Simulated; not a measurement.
Rutile CaBr₂, relaxed with r2SCAN, was run under altered settings. All numbers are computed, without spin polarisation but where a row says otherwise.

```
Ca Br
1.0
     6.81033    0.00000    0.00000
     0.00000    6.81033    0.00000
     0.00000    0.00000    4.35861
Ca Br
2 4
Direct
  0.00000 0.00000 0.00000
  0.50000 0.50000 0.50000
  0.30189 0.30189 0.00000
  0.19811 0.80189 0.50000
  0.80189 0.19811 0.50000
  0.69811 0.69811 0.00000
```

The base run's other keys:
```yaml
kpoints:
  mp_grid: { grid: [2, 2, 4] }
hamiltonian:
  xc: hse06
scf:
  occupations: { method: fixed }
  n_extra_bands: 5
```

It takes 13 iterations with 3995 plane waves at 420 eV and 9 k points, and leaves a mean stress of +0.38 GPa. The gap over this mesh is 5.746 eV. It ran on 4 threads of Arm Neoverse N1, on a shared host.

Outcomes, with energy and stress as changes against the base:
```tsv
setting	outcome	ΔF (meV/atom)	Δ mean stress (GPa)	gap on the mesh (eV)	iterations	wall time
PBE hybrid, exx coeff 0.15, omega 0.1 1/Å	converged	–	+0.1	5.473	14	34 s
PBE hybrid, exx coeff 0.05, omega 0.2078 1/Å	converged	–	+0.2	4.712	9	31 s
scf.exx.max_outer_iter: 2	converged	0.0	0.0	5.746	16	35 s
scf.occupations: methfessel_paxton 0.5	converged	0.0	0.0	5.746	17	40 s
```
A dash marks a value that wasn't obtained or can't be compared. Stress is positive in compression. The base took 35 s. The base's mesh is coarse for a hybrid, so its own values aren't converged.

- PBE hybrid, exx coeff 0.15, omega 0.1 1/Å. That is 15 % exact exchange, screened with ω = 0.1 1/Å, against HSE06's 25 % screened at 0.208 1/Å. The mean stress moves by +0.1 GPa and the gap on the mesh by -0.273 eV (to 5.473). Totals of different functionals aren't comparable. The program warns that on this mesh the truncation of the exchange isn't bounded, so part of the change can be an error of the mesh.
- PBE hybrid, exx coeff 0.05, omega 0.2078 1/Å. That is 5 % exact exchange, screened with ω = 0.2078 1/Å, against HSE06's 25 % screened at 0.208 1/Å. The mean stress moves by +0.2 GPa and the gap on the mesh by -1.034 eV (to 4.712). Totals of different functionals aren't comparable.

Within 1 meV an atom, 0.1 GPa and 0.005 eV of the base stay: scf.exx.max_outer_iter: 2; scf.occupations: methfessel_paxton 0.5.

The runs are scalar-relativistic, without spin-orbit coupling.

The program warns that its thresholds are loose for a hybrid's stress.

The meshes of the hybrids are coarse, so their gaps aren't converged to the digits shown.
